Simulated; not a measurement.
**Calculated with an electronic-structure code: NaTlAs, relaxation**

Run with:

```bash
dft run input.yaml --threads 2 --pin off --max-ram 3584MiB --backend cpu --events-out ev --progress --plain --runs-dir out
```

The input file (plane waves):

```yaml
crystal:
  lattice:
    - [1.89422127, 3.543744, 0.14603833]
    - [-1.96583753, 3.58509201, -0.00452233]
    - [0.44121858, 0.23943617, 11.89654066]
  atoms:
    - { symbol: Tl, position: [0.005586, 0.012611, 0.343086] }
    - { symbol: Tl, position: [0.927866, 0.024481, 0.865443] }
    - { symbol: As, position: [0.378642, 0.283938, 0.4819] }
    - { symbol: As, position: [0.698272, 0.660718, 0.955391] }
    - { symbol: Na, position: [0.712263, 0.638725, 0.654279] }
    - { symbol: Na, position: [0.366916, 0.311121, 0.141056] }
kpoints:
  mp_grid: { grid: [5, 5, 2], shift: [0.0, 0.5, 0.5] }
magnetization:
  spin_polarized: false
scf:
  occupations: { method: gaussian, width: 0.1563 }
  lower_state_search: "off"
hamiltonian:
  pseudopotentials: { kind: paw }
  xc: r2scan
basis:
  ecutwfc: 500
  fft_grid_basis: typed
relax:
  max_steps: 40
  f_tol: 0.03
output:
  forces: true
  stress: true
  eigenvalues: true
  populations: true
  elf: true
  write_potential: true
  volumetric_format: npy
  dos:
    e_range: [-12, 8]
    de: 0.05
    projected: { site_lists: { As: [As], Na: [Na], Tl: [Tl] } }
  write_density: true
  bader: false
checkpoint:
  read: saved_state
```

Origin of the cell: a known structure type with other elements, at an estimated volume, so it need not be a known compound.

The saved state is a converged single point of the same cell.

Steps:

```csv
step,ΔF (meV/atom),max force component (eV/Å),SCF iterations,step was
1,0.0,2.199,6,accepted
2,-124.1,0.684,6,accepted
3,-146.8,0.153,6,accepted
4,-149.1,0.047,7,accepted
5,-149.4,0.017,8,accepted
```

The starting structure.

Space group P1 (No. 1); the run's cell has a = 4.021 Å, b = 4.089 Å, c = 11.907 Å, α = 90.07°, β = 85.90°, γ = 56.89°. Shortest distances: As–Tl 2.36 Å, As–Na 2.91 Å, Na–Tl 3.29 Å.

After:

Space group P1 (No. 1); the run's cell has a = 4.021 Å, b = 4.089 Å, c = 11.907 Å, α = 90.07°, β = 85.90°, γ = 56.89°. Shortest distances: As–Tl 2.78 Å, As–Na 2.93 Å, Na–Tl 3.23 Å.

```
CELL_PARAMETERS angstrom
1.89422 3.54374 0.14604
-1.96584 3.58509 -0.00452
0.44122 0.23944 11.89654
ATOMIC_POSITIONS crystal
Tl 0.11752 0.95756 0.34971
Tl 0.98241 0.98053 0.84569
As 0.39333 0.30353 0.48359
As 0.63391 0.67566 0.98174
Na 0.67656 0.64762 0.64117
Na 0.28583 0.36669 0.13926
```

- Free energy lowered by: 149.4 meV/atom
- Final pressure: 1.04 GPa
- Relaxation steps listed: 5

Caveats: no spin-orbit coupling, though heavy elements are present; the SCF threshold is looser than advised for a stress; the k mesh is coarse if the cell is a metal; wide smearing.

It ran for 140 s of wall time on 2 CPU thread(s) of a shared host, from a saved density.
